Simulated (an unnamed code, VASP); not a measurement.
# Cross-check of Ga27CN26 (C_N) between VASP and the unnamed code

Wanted: the spread between two codes on one cell, functional and k mesh. The cell is taken from a series of runs on this material, whose earlier steps may have relaxed, scaled, displaced or heated it; both programs get it as it stands.

Method: plane waves, with VASP 6.6.1 beside it; r2SCAN, in the unnamed code.

## (1) The starting structure

The cell holds 54 atoms: 27 Ga, 26 N and 1 C. Its edges and angles: a = 9.542 Å, b = 9.542 Å, c = 9.542 Å, α = 60.0°, β = 60.0°, γ = 60.0°. It derives from GaN (GaN (F-43m)). Nearest the centre at fractional (0.417, 0.417, 0.417): C54 at 0.03 Å, Ga14 at 1.95 Å, Ga15 at 1.96 Å, Ga23 at 1.96 Å, Ga17 at 1.96 Å, N39 at 3.18 Å, N42 at 3.18 Å, N33 at 3.19 Å.

Structure file:

```xyz
54
Lattice="0.0000 6.7473 6.7473 6.7473 0.0000 6.7473 6.7473 6.7473 0.0000" Properties=species:S:1:pos:R:3 pbc="T T T"
Ga    6.7447    6.7438    0.0026
Ga    2.2487    2.2471    0.0098
Ga    4.4988    4.4953    0.0060
Ga    8.9960    6.7507    2.2534
Ga    4.4960    2.2479    2.2542
Ga    6.7437    4.4917    2.2573
Ga   11.2460    6.7472    4.5016
Ga    6.7432    2.2513    4.4980
Ga    9.0037   11.2422   11.2482
Ga    6.7532    8.9949    2.2539
Ga    2.2492    4.4945    2.2545
Ga    4.4969    6.7393    2.2578
Ga    8.9965    8.9956    4.5007
Ga    4.4911    4.4933    4.4991
Ga    6.7752    6.7466    4.5105
Ga    4.4967    2.2519    6.7454
Ga    6.7746    4.5050    6.7550
Ga    9.0026    6.7492    6.7550
Ga    6.7466   11.2445    4.5036
Ga    2.2505    6.7434    4.5011
Ga    4.4998    8.9926    4.5076
Ga    8.9978   11.2418    6.7498
Ga    4.4980    6.7526    6.7615
Ga    6.7475    8.9921    6.7559
Ga    4.4992    4.5010    8.9997
Ga    6.7475    6.7500    8.9993
Ga    8.9985    8.9949    9.0014
N     1.1203    1.1228    1.1287
N     3.3694    3.3705    1.1277
N     5.6232    5.6198    1.1305
N     3.3695    1.1217    3.3765
N     5.6176    3.3573    3.3634
N     7.8835    5.6161    3.3696
N     5.6231    1.1244    5.6260
N     7.8823    3.3646    5.6226
N    10.1231    5.6215    5.6277
N     1.1205    3.3698    3.3758
N     3.3562    5.6186    3.3627
N     5.6240    7.8702    3.3780
N     3.3565    3.3568    5.6245
N     7.8854    7.8801    5.6304
N     5.6236    3.3723    7.8764
N     7.8853    5.6249    7.8867
N    10.1283    7.8731    7.8792
N     1.1245    5.6209    5.6272
N     3.3612    7.8806    5.6276
N     5.6242   10.1180    5.6290
N     3.3604    5.6207    7.8880
N     5.6197    7.8821    7.8888
N     7.8734   10.1192    7.8781
N     5.6241    5.6226   10.1246
N     7.8736    7.8720   10.1262
N    10.1281   10.1174   10.1246
C     5.5973    5.6147    5.6195
```

## (2) the unnamed code: single point, r2SCAN

The unnamed code runs on its PAW soft_1 files.

A single point takes one fixed geometry, so differences don't come from the geometry; what else differs is listed under the comparison.

The input, input.yaml:

```yaml
crystal:
  checkpoint: "../q0_M1.relax.run"
  host: checkpoint
basis:
  ecutwfc: 500
  xc_grid: 2
hamiltonian:
  xc: r2scan
  pseudopotentials: { kind: paw, paw: { folder: soft_1 } }
kpoints:
  mp_grid: { grid: [2, 2, 2], shift: [0.5, 0.5, 0.5] }
magnetization:
  spin_polarized: true
  initial_magnetization: 1
  spin_locking: { lock_magnetization: hard }
scf:
  occupations: { method: fermi_dirac, width: 0.01 }
  max_iter: 60
output:
  forces: true
  eigenvalues: true
  charged_corrections:
    epsilon: 6.0
    static_epsilon: 10.56
    defect_position: [0.416667, 0.416667, 0.416667]
  eigenstates: { localisation: true }
  populations: true
  efg: {}
checkpoint:
  read: "../q0_M1.relax.run"
  write: "../q0_M1.point.run"
  compress: false
  write_wavefunctions: false
  write_every: 100000
```

On the command line:

```sh
$ dft run input.yaml --threads 4 --pin off --max-ram 15073MiB --backend cpu --events-out ev --progress --plain --runs-dir out
```

Numbers of over 12 decimals in the logs are rounded to 6 here.

Log:

```text
Warning: This run holds its total moment fixed (magnetization.spin_locking.lock_magnetization: hard) and mixes its density by anderson or broyden (scf.mixing.algorithm, typed or taken by auto). Slabs with a fixed moment have converged under broyden above another state at the same moment, at the default mixing steps and at smaller ones, and under scf.lower_state_search: standard, light or off a state that such a mixer [...]
crystal.checkpoint: the structure is that of <dir>, a `relax` run, at its step 19: its result, under r2scan at a charge of 0 e; 54 atoms read, 0 with a starting moment; crystal.structure_sha256 for this input is
Engine: dft, aarch64-unknown-linux-gnu
Pseudopotentials: kind: paw
Pseudopotential: Ga, paw, valence charge 13, recommended cutoff 500 eV (meta_gga), soft_1/Ga.paw
Pseudopotential: N, paw, valence charge 5, recommended cutoff 500 eV (meta_gga), soft_1/N.paw
Pseudopotential: C, paw, valence charge 4, recommended cutoff 500 eV (meta_gga), soft_1/C.paw
Functional definition: r2SCAN
  parameter k0 = 0.174
  parameter k1 = 0.065
  parameter a1 = 4.9479
  exchange = r2scan_x(k0 = k0, k1 = k1, a1 = a1)
  correlation = r2scan_c
Crystal: 54 atoms, lattice volume = 614.353 Å³
Basis set: ecut = 500 eV, 15593 PW (Γ), exchange–correlation on 144×144×144 points (8 copies of the dense FFT grid, shifted against one another)
Bands: 297, of which v1, the nominal top of the filled ones, is band 243 counted from 1 (242 counted from 0)
Symmetry: 1 space group operations
Space group: P1 (ITA 1), of the structure as read, at distance tolerance 8.5e-5 Å
Magnetic group: BNS 1.1 (UNI 1), of the structure as read, at distance tolerance 8.5e-5 Å
k-points: 4 of 8 (time reversal used)
Non-local potential: Ga, projectors of the file, l = 0: 2, l = 1: 2, l = 2: 3, l = 3: 1
Non-local potential: N, projectors of the file, l = 0: 2, l = 1: 2, l = 2: 1
Non-local potential: C, projectors of the file, l = 0: 2, l = 1: 2, l = 2: 1
PAW form: soft (Blöchl's): semilocal exchange-correlation on the pseudo side does not see the compensation charge
PAW frozen core: Ga, regenerated for the run's functional (the file was generated under x = pbe(κ = 0.804, μ = 0.219515), c = pbe(β = 0.066725))
PAW frozen core: N, regenerated for the run's functional (the file was generated under x = pbe(κ = 0.804, μ = 0.219515), c = pbe(β = 0.066725))
PAW frozen core: C, regenerated for the run's functional (the file was generated under x = pbe(κ = 0.804, μ = 0.219515), c = pbe(β = 0.066725))
PAW one-centre angular grid: Ga, 590 points (default); XC on 160 Gauss nodes
PAW one-centre angular grid: N, 302 points (default); XC on 160 Gauss nodes
PAW one-centre angular grid: C, 302 points (default); XC on 219 of its mesh's 2255 points in the sphere
Initial density: read from a saved state, or passed on in memory by an earlier SCF of this step, an earlier step, the calling program or the single point that the run made first
Stability of the state it starts from, as read at its close in the collinear treatment: not read, because the mixer in use, unlike msr1, does not test its closes by its own steps (another_mixer); its run was given moments
Starting moments: Σ|m| = 1 μB on 54 of 54 sites; this step starts from the density that it was given
Initial wavefunctions: those read from a saved state, or passed on in memory by an earlier step or the calling program
Functional: x = r2scan, c = r2scan; τ floored in thin density (d = 2e-4 eV/Å³)
iter 1 solved again at ethr=8.04e-7 eV; its pass at ethr=3.10e-3 eV (dr2=3.90e-3 eV) is discarded
SCF iter   1: F=—  HF=-112625.212797 eV  |F-HF|=—  |Δ(HF+E_count)|=         —  Δρ=8.32e-4 (↑8.87e-7 ↓8.32e-4)  dr2=3.90e-3  dr2_τ=3.77e-5  dr2_m=9.75e-4  M=1.000 μB ∫|m|=1.180 μB  β_m=1.20  ethr=8.04e-7  ⟨swp⟩=1.0  Hψ=6608  notcnv=0
preconditioner: auto → Kerker (q_TF=auto, 2.623 Å⁻¹)  [metal: Δε(μ)=0.012 eV  Ē_g=17.413 eV  σ=0.010 eV  W_gap=0.30  n_scr=168 (ndim 8)  ℏωp=33.0 eV  f_vac=0.001  D(μ)=11.38/eV (n_scr^D=58)]
spin=Collinear: Kerker preconditioning applied to the charge; magnetization (m = ρ↑ − ρ↓) channel mixes plain (no charge-response kernel on spin).
SCF iter   2: F=—  HF=-112625.215842 eV  |F-HF|=—  |Δ(HF+E_count)|=   3.05e-3  Δρ=6.82e-4 (↑2.86e-4 ↓6.82e-4)  dr2=5.97e-3  dr2_τ=1.73e-5  dr2_m=2.86e-4  M=1.000 μB ∫|m|=1.183 μB  β_m=1.20  ethr=8.04e-7  ⟨swp⟩=2.5  Hψ=4581  notcnv=0  κ⁻¹=1.0e0(r=1)
[...]
k-point 2 ↑: bands = [... 239 lower, 8.8896, 8.9915, 9.3165, 9.3959, 13.3449, 13.6028, 13.9317, 14.4464, ... 50 higher]
  k-point 3 ↓: bands = [... 239 lower, 9.0459, 9.0710, 9.4025, 9.7595, 13.3827, 13.6098, 13.9545, 14.4677, ... 50 higher]
--- Löwdin populations: 54 sites ---
  site symbol       q [e]    m [muB]
     0     Ga     12.1629    -0.0006
     1      N      5.8036     0.0116
     2     Ga     12.1652    -0.0048
     3      N      5.8044     0.0102
     4     Ga     12.1638    -0.0006
     5      N      5.8051     0.0018
     6     Ga     12.1658    -0.0028
     7      N      5.8047     0.0090
     8     Ga     12.1656    -0.0014
     9      N      5.8015     0.0211
    10     Ga     12.1603    -0.0029
    11      N      5.7946     0.0473
    12     Ga     12.1632    -0.0007
    13      N      5.8053     0.0011
    14     Ga     12.1597    -0.0039
    15      N      5.7872     0.0775
    16     Ga     12.1609    -0.0054
    17      N      5.8052     0.0016
    18     Ga     12.1677    -0.0052
    19      N      5.8041     0.0102
    20     Ga     12.1652    -0.0015
    21      N      5.7993     0.0291
    22     Ga     12.1605    -0.0046
    23      N      5.7828     0.0888
[...]
46     Ga     12.1606    -0.0019
    47      N      5.8032     0.0110
    48     Ga     12.1602    -0.0057
    49      N      5.8052     0.0017
    50     Ga     12.1598    -0.0026
    51      N      5.8028     0.0123
    52     Ga     12.1643    -0.0017
    53      N      5.8023     0.0139
  spilling = 0.001621 (of n_electrons = 485.000000)
```

Wall time 4.4 min (4 threads of Arm Neoverse V1, shared host); peak memory 5 GiB.

## (3) VASP: single point, r2SCAN

The same cell, functional, mesh and smearing now go to VASP, with its own data sets.

Lines of VASP's logs that name or quote its potential files are left out.

The input, INCAR:

```
SYSTEM = Ga27CN26
PREC = Accurate
ENCUT = 580
EDIFF = 1E-06
NELM = 200
ISMEAR = -1
SIGMA = 0.01
LREAL = Auto
ALGO = Normal
METAGGA = R2SCAN
LASPH = .TRUE.
NBANDS = 281
ISPIN = 2
MAGMOM = 0 0 0 0 0 0 0 -0 -0 0 0 -0 0 0 0.01 -0 0.01 0 0 0 -0 0 0.01 0 -0 0 0 0.01 0.01 0 0.01 0.02 0.04 0 0.06 0 0.01 0.02 0.07 0.02 0.02 0.07 0.02 0.01 0 0.06 0 0.04 0.01 0.01 0 0.01 0.01 0.25
LORBIT = 11
LWAVE = .FALSE.
LCHARG = .FALSE.
ISIF = 2
ISYM = 0
NUPDOWN = 1
GGA_COMPAT = .FALSE.
LMIXTAU = .TRUE.
```

The input, POSCAR:

```
Ga27CN26
1.0
    0.0000000000      6.7472908298      6.7472908298
    6.7472908298      0.0000000000      6.7472908298
    6.7472908298      6.7472908298      0.0000000000
Ga N C
27 26 1
Direct
    0.0001298744      0.0002593639      0.9993549440
    0.0006119774      0.0008461017      0.3324309557
    0.0001827472      0.0007023058      0.6660604643
    0.0005998447      0.3333681327      0.9999043935
    0.0004526742      0.3336339014      0.3327054031
    0.0003888713      0.3341549509      0.6653084950
    0.0002088390      0.6669624471      0.9997816982
    0.0004506122      0.6661882553      0.3332107804
    0.9994119426      0.6676509527      0.6667691026
    0.3331422785      0.0008976436      0.9999710345
    0.3334507959      0.0006884838      0.3326660362
    0.3334840375      0.0011375611      0.6653376746
    0.3334506017      0.3335928460      0.9997613104
    0.3335607358      0.3332385282      0.3323763511
    0.3321316839      0.3363630254      0.6677702129
    0.3335074110      0.6662055643      0.0002409924
    0.3323915815      0.6687572966      0.3352907772
    0.3335838417      0.6675576485      0.6666984633
    0.6670471375      0.0004238632      0.9994739631
    0.6664858521      0.0006050275      0.3329370330
    0.6669615669      0.0010960340      0.6658117379
    0.6664739375      0.3339006738      0.9996470908
    0.6681269821      0.3339784131      0.3326536352
    0.6669692555      0.3343058919      0.6657303616
    0.6670422131      0.6667836774      0.0000389669
    0.6670678616      0.6666938288      0.3333321626
    0.6667754267      0.6673004011      0.6663402134
    0.0838282898      0.0834511425      0.0825836836
    0.0836449068      0.0834879492      0.4158824565
    0.0835185784      0.0840251014      0.7493717041
    0.0836468323      0.4167808743      0.0825986312
    0.0817454954      0.4167433483      0.4158301311
    0.0816769465      0.4177229345      0.7506675062
    0.0835362310      0.7502846396      0.0831043496
    0.0818791147      0.7514312221      0.4167852215
    0.0834500501      0.7506199576      0.7496968731
    0.4168470515      0.0834768094      0.0825848769
    0.4168397460      0.0815377152      0.4158808601
    0.4167786135      0.0838698634      0.7496473738
    0.4168205214      0.4167695891      0.0806856185
    0.4168416040      0.4176251048      0.7510565907
    0.4168432605      0.7505061191      0.0829532218
    0.4169275300      0.7519412517      0.4167207914
    0.4167641901      0.7509956674      0.7500886627
    0.7501996407      0.0837959922      0.0828568430
    0.7519304730      0.0821173615      0.4160358447
    0.7501382061      0.0841167224      0.7494270676
    0.7520245827      0.4170331550      0.0810044615
    0.7522426407      0.4169366714      0.4159464787
    0.7502108143      0.4173773885      0.7495266257
    0.7501619988      0.7503794139      0.0831530710
    0.7502771468      0.7505038368      0.4164187373
    0.7494820407      0.7510661966      0.7500007298
    0.4177192431      0.4151406997      0.4144280366
```

The input, KPOINTS:

```
Points of the shifted mesh
8
Reciprocal
 0.2500000000  0.2500000000  0.2500000000 1
 0.2500000000  0.2500000000  0.7500000000 1
 0.2500000000  0.7500000000  0.2500000000 1
 0.2500000000  0.7500000000  0.7500000000 1
 0.7500000000  0.2500000000  0.2500000000 1
 0.7500000000  0.2500000000  0.7500000000 1
 0.7500000000  0.7500000000  0.2500000000 1
 0.7500000000  0.7500000000  0.7500000000 1
```

Potentials, in the order of the species: Ga_d, N and C (PBE family, release 64).

On the command line:

```sh
$ export OMP_NUM_THREADS=3
$ mpirun -np 1 vasp_std
```

Log:

```text
[banner, memory and clock lines left out]
running    1 mpi-ranks, on    1 nodes
[...]
Offloading initialized ...    1 GPUs detected
[...]
|                                                                             |
|               ----> ADVICE to this user running VASP <----                  |
|                                                                             |
|     You enforced a specific xc type in the INCAR file but a different       |
|     [... a line on the potential file left out ...]
|     I HOPE YOU KNOW WHAT YOU ARE DOING!                                     |
|                                                                             |

 LDA part: xc-table for (None), standard interpolation
 POSCAR, INCAR and KPOINTS ok, starting setup
[...]
entering main loop
       N       E                     dE             d eps       ncg     rms          rms(c)
DAV:   1     0.965778396676E+04    0.96578E+04   -0.18800E+05  9208   0.354E+03
DAV:   2     0.196383076454E+04   -0.76940E+04   -0.73379E+04  8992   0.103E+03
DAV:   3    -0.324684732602E+03   -0.22885E+04   -0.21605E+04 10536   0.356E+02
DAV:   4    -0.672618670541E+03   -0.34793E+03   -0.33717E+03  9728   0.137E+02
[...]
DAV:  20    -0.588221797980E+03   -0.20023E-07   -0.15886E-05 10664   0.187E-02    0.246E-03
DAV:  21    -0.588221790979E+03    0.70004E-05   -0.13817E-06  5920   0.113E-02    0.930E-04
DAV:  22    -0.588221791630E+03   -0.65130E-06   -0.78829E-07  5400   0.443E-03
   1 F= -.58822179E+03 E0= -.58822100E+03  d E =-.159320E-02  mag=     1.0000
```

Parts of OUTCAR (step 3):

```text
  FREE ENERGIE OF THE ION-ELECTRON SYSTEM (eV)
  ---------------------------------------------------
  free  energy   TOTEN  =      -588.2217916304 eV

  energy  without entropy=     -588.2201984285  energy(sigma->0) =     -588.22099503

 magnetization (x)
# of ion       s       p       d       tot
------------------------------------------
    1       -0.000  -0.000   0.000  -0.000
    2       -0.003   0.003   0.006   0.006
    3       -0.000  -0.000   0.000   0.000
    4       -0.002   0.002   0.004   0.004
    5       -0.001   0.001   0.002   0.002
    6       -0.001  -0.001   0.001  -0.001
    7       -0.000  -0.000   0.000   0.000
    8       -0.001  -0.002   0.001  -0.001
    9       -0.001  -0.002   0.002  -0.002
   10       -0.003   0.003   0.006   0.006
   11       -0.001   0.002   0.002   0.003
   12       -0.001  -0.002   0.002  -0.001
   13       -0.001   0.001   0.002   0.002
[...]
--------------------------------------------------
tot         -0.013   0.701   0.102   0.790

[... 1 further part left out ...]
```

The run ends at a pressure of 1.93 GPa, with forces up to 0.22 eV/Å.

## (4) Comparison

Known differences besides the potentials themselves: VASP starts from the moments at which the unnamed code ended; VASP keeps PBE cores, the unnamed code makes them for the functional; the cutoff is 500 eV in the unnamed code and 580 eV in VASP (PREC = Accurate, projectors in real space); site moments are counted in spheres of each program's own size. Total energies have different zeros and are not compared.

Compared:

```csv
quantity,unnamed code,VASP,difference
"total moment, fixed by the input (μB)",1.00,1.00,0.00
moment on C54 (μB),0.25,0.21,+0.03
moment on N39 (μB),0.07,0.06,+0.01
moment on N42 (μB),0.07,0.06,+0.01
moment on N46 (μB),0.06,0.06,0.00
moment on N35 (μB),0.06,0.06,0.00
```

Forces on 7 of the 54 atoms, those with the largest forces and the largest differences (eV/Å; atoms numbered as in POSCAR):

```csv
atom,"unnamed code x, y, z","VASP x, y, z"
Ga2,"-0.020, 0.007, 0.082","-0.020, 0.007, 0.086"
Ga15,"-0.130, -0.083, 0.037","-0.159, -0.102, 0.053"
Ga17,"-0.124, 0.051, 0.109","-0.153, 0.072, 0.092"
Ga23,"-0.013, -0.040, 0.158","0.012, -0.064, 0.138"
N39,"0.004, 0.051, -0.045","0.007, 0.048, -0.046"
N46,"0.038, -0.037, -0.036","0.038, -0.042, -0.033"
C54,"0.153, 0.028, -0.156","0.154, 0.032, -0.159"
```

The forces differ by 7.1 meV/Å r.m.s., which is 19.7 % of the r.m.s. force of 0.036 eV/Å (both taken over all components).

## (5) Outcome

| Quantity | Value |
| --- | --- |
| r.m.s. force difference (single point, r2SCAN) | 7.1 meV/Å |

The r.m.s. force difference is 7.1 meV/Å (single point, r2SCAN), within the 12 meV/Å picked in this series as the mark of a large difference. Such differences can come from data sets, numerical settings and the points named under the comparisons, not from the functional's error against experiment.

[Lines on the potential files, build, host, timing and source positions are cut from VASP's logs without a mark.]

[Logs are printed without paths, hosts, clocks, repeated set-up lines and the standing remarks that a program may print on its own settings, such as how far it seeks lower states.]

[Hosts, paths, dates, database ids (printed as entryN), source tags and the programs' standing remarks are cut or masked in the printed files.]

[VASP runs that did not converge can be left out without a line of their own.]
